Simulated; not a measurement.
**Relaxing an invented BeHF structure**

Theory: DFT PBE+D3(BJ), scalar-relativistic, plane waves, PAW. Cutoff 420 eV, Gaussian smearing, Γ-centred meshes. Cell and atoms relax first on a coarse mesh and then on a converged one. In between, the cell is made exact in the group found at 0.06 Å. The steps can't lower the symmetry of their start. No spin polarisation.

The cell of BeHF is invented: close-packed anion layers stacked AA, repeated with a shift to B, with sites between them filled layer by layer (R3m, No. 160) (elements of the layers in order: H F). Its size is a rough estimate.

```yaml
crystal:
  lattice:
    - [1.26350, 0.72948, 4.11003]
    - [-1.26350, 0.72948, 4.11003]
    - [0.00000, -1.45896, 4.11003]
  atoms:
    - { symbol: Be, position: [0.43205, 0.43205, 0.43205] }
    - { symbol: H, position: [0.00000, 0.00000, 0.00000] }
    - { symbol: F, position: [0.15198, 0.15198, 0.15198] }
```

Energies over the elements count from the elements' standard structures at the same level (F₂, H₂ as molecules), with no fitted energy shifts.

Question: Describe the relaxed structure.

Answer: The symmetry stays R3m (No. 160). The volume per atom grows by 5.0 %, from 7.6 to 8.0 Å³. The shortest distance goes from 1.60 Å (Be–F) to 1.74 Å (Be–H). The ratio c/a of the conventional cell changes by a factor of 1.14. The energy falls by about 0.24 eV/atom (the start's value is from the coarse mesh). Conventional cell: a = 2.457 Å, c = 13.692 Å. Around Be lie 3 H at 1.74 Å and 3 F at 1.75 Å; H has 3 Be at 1.74 Å and 1 F at 2.04 Å; F is surrounded by 3 Be at 1.75 Å and 1 H at 2.04 Å.

Space group R3m:H (No. 160). a = 2.457 Å, b = 2.457 Å, c = 13.692 Å, α = 90.00°, β = 90.00°, γ = 120.00°
| atom | site | symmetry | x | y | z |
| --- | --- | --- | --- | --- | --- |
| Be | 3a | 3m | 0.3333 | 0.6667 | 0.2501 |
| H | 3a | 3m | 0.6667 | 0.3333 | 0.3243 |
| F | 3a | 3m | 0.6667 | 0.3333 | 0.1749 |

Question: Give its energy and gap.

Answer: The energy over the elements is −1.038 eV/atom and the gap on the 12×12×12 mesh of the 3-atom cell is 2.47 eV.

Whether it is stable depends on the other phases of the system, which aren't compared here.

The last run used Gaussian smearing of 0.02 eV. Kohn–Sham gaps at this level usually fall short of measured ones. With hydrogen, zero-point motion can shift formation energies by some tens of meV/atom. Symmetry constrained the relaxation, so the result can be a saddle point. In all, the 4 runs took 72 s on 1 thread of Arm Neoverse V2 (shared host).
